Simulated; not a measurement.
# What a trial cell of PrW2I2 relaxes into

Computed with DFT PBE, scalar-relativistic, plane waves, PAW, and for the lanthanide a 4f-in-core norm-conserving potential. Cutoff 660 eV, Gaussian smearing, Γ-centred meshes. Cell and atoms relax first on a coarse mesh, the cell is then made exact in the group found at 0.06 to 0.08 Å, and last on a converged mesh; the steps can't lower the symmetry of their start. No spin polarisation.

The cell of PrW2I2 is invented: random cell by space group and Wyckoff sites (R3m, No. 160). Lengths were set from tabulated atomic sizes, so they are only a guess.

Space group R3m:H (No. 160). a = 6.054 Å, b = 6.054 Å, c = 16.589 Å, α = 90.00°, β = 90.00°, γ = 120.00°
```csv
atom,site,symmetry,x,y,z
Pr,3a,3m,0.0000,0.0000,0.0493
W,3a,3m,0.0000,0.0000,0.2120
W,3a,3m,0.3333,0.6667,0.2852
I,3a,3m,0.6667,0.3333,0.1715
I,3a,3m,0.3333,0.6667,0.0338
```

Formation energies are uncorrected and refer to the elements' standard structures at the same level.

Problem. Where does the relaxation end?

Solution. The symmetry stays R3m (No. 160). The volume per atom shrinks by 5.9 %, from 35.1 to 33.0 Å³. The shortest distance goes from 2.57 Å (W–I) to 2.51 Å (W–W). The ratio c/a of the conventional cell changes by a factor of 2.55. The end is written in a standard setting, so origin, axes and order of atoms can differ from the start's. Conventional cell: a = 4.340 Å, c = 30.360 Å. Pr is surrounded by 3 I at 3.31 Å, 6 W at 3.35–3.40 Å, 1 I at 4.10 Å and 6 Pr at 4.34 Å; around W on its first site lie 3 W at 2.51 Å, 3 I at 3.09 Å and 3 Pr at 3.40 Å; W on its second site has 3 W at 2.51 Å, 3 I at 3.13 Å and 3 Pr at 3.35 Å; around I on its first site lie 6 W at 3.09–3.13 Å and 1 Pr at 4.10 Å; I on its second site is surrounded by 3 Pr at 3.31 Å.

```yaml
crystal:
  lattice:
    - [2.17017, 1.25295, 10.12007]
    - [-2.17017, 1.25295, 10.12007]
    - [0.00000, -2.50590, 10.12007]
  atoms:
    - { symbol: Pr, position: [0.00711, 0.00711, 0.00711] }
    - { symbol: W, position: [0.74923, 0.74923, 0.74923] }
    - { symbol: W, position: [0.41370, 0.41370, 0.41370] }
    - { symbol: I, position: [0.14232, 0.14232, 0.14232] }
    - { symbol: I, position: [0.60259, 0.60259, 0.60259] }
```

Problem. How does it come out in energy, and is it a metal?

Solution. The energy over the elements is +0.13 eV/atom and the gap on the 12×12×12 mesh of the 5-atom cell is 0 eV (a metal).

The separate elements lie lower, so it is unstable against them.

The last run used Gaussian smearing of 0.10 eV. No dispersion correction is applied, so the spacing and binding between layers, chains or molecules are poorly described. Spin–orbit coupling, which can matter for I and W, is left out. An odd number of valence electrons (the lanthanide is held trivalent, its 4f shell in the core) allows no gap without spin; another valence of the lanthanide, a larger cell or a magnetic state could open one. The reference form of I is held partly by dispersion forces, which this level lacks. Symmetry constrained the relaxation, so the result can be a saddle point.

The lanthanide is trivalent by construction, without f bands, f moments or other valences. The reference runs of the other elements, and any phases without the lanthanide, used 420 eV, which shifts energies against them by under 10 meV/atom. The lanthanide's reference is the lowest of its hcp, dhcp and fcc cells.

Cost: of two of the runs behind this (inputs of 5 atoms; 1 unconverged or failed), the shorter lasted 3.3 min of wall time and the longer 4.7 min, on one thread of Intel Xeon Platinum 8259CL (Skylake/Cascade Lake). Launch command: `dft run input.yaml --threads 1 --pin off --max-ram 2816MiB --backend cpu --events-out ev --progress --plain --runs-dir out`. The hosts were shared, and the program was a development build.
